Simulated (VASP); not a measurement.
# SnSe: self-consistent run

SnSe, Pm (no. 6), 8 atoms in the cell. R2SCAN; PAW potentials Sn_d, Se (PBE set).

The cell is changed on purpose: last atom moved by 0.05 Å along z, cell strained by -1.0% along z.

What the run is for: forces.

## Input

INCAR:
```
SYSTEM = SnSe
ALGO = Normal
EDIFF = 1E-7
EFERMI = MIDGAP
ENCUT = 620
GGA_COMPAT = .FALSE.
ISIF = 2
ISMEAR = 0
KPAR = 8
LASPH = .TRUE.
LCHARG = .FALSE.
LMIXTAU = .TRUE.
LREAL = .FALSE.
LWAVE = .FALSE.
METAGGA = R2SCAN
NBANDS = 72
NELM = 120
PREC = Accurate
SIGMA = 0.03
```

KPOINTS:
```
Automatic mesh
0
Gamma
  3 8 8
  0 0 0
```

POSCAR:
```
SnSe
1.0
   11.4200000000      0.0000000000      0.0000000000
    0.0000000000      4.1900000000      0.0000000000
    0.0000000000      0.0000000000      4.4154000000
Sn Se
4 4
Direct
    0.8770000000      0.7500000000      0.9090000000
    0.6230000000      0.2500000000      0.4090000000
    0.3770000000      0.7500000000      0.5910000000
    0.1230000000      0.2500000000      0.0910000000
    0.6430000000      0.7500000000      0.9840000000
    0.8570000000      0.2500000000      0.4840000000
    0.1430000000      0.7500000000      0.5160000000
    0.3570000000      0.2500000000      0.0272107600
```

Commands:
```
cat potpaw_PBE.64/Sn_d/POTCAR potpaw_PBE.64/Se/POTCAR > POTCAR
mpirun -np 8 vasp_std > vasp.out
```

## Result

- Pressure (GPa): 1.83
- Gap on the mesh (eV): 0.980
- Fermi level (eV): 5.903

Levels at the zone centre (eV from the valence top there):

| 1 | 2 | 3 |
|---|---|---|
| -0.165 | 0.000 | 1.594 |

The largest force is 0.288 eV/A.

VASP 6.6.1 took 725 s on 8 cores (Intel Xeon Platinum 8259CL @ 2.50GHz (Skylake/Cascade Lake)), a shared host.
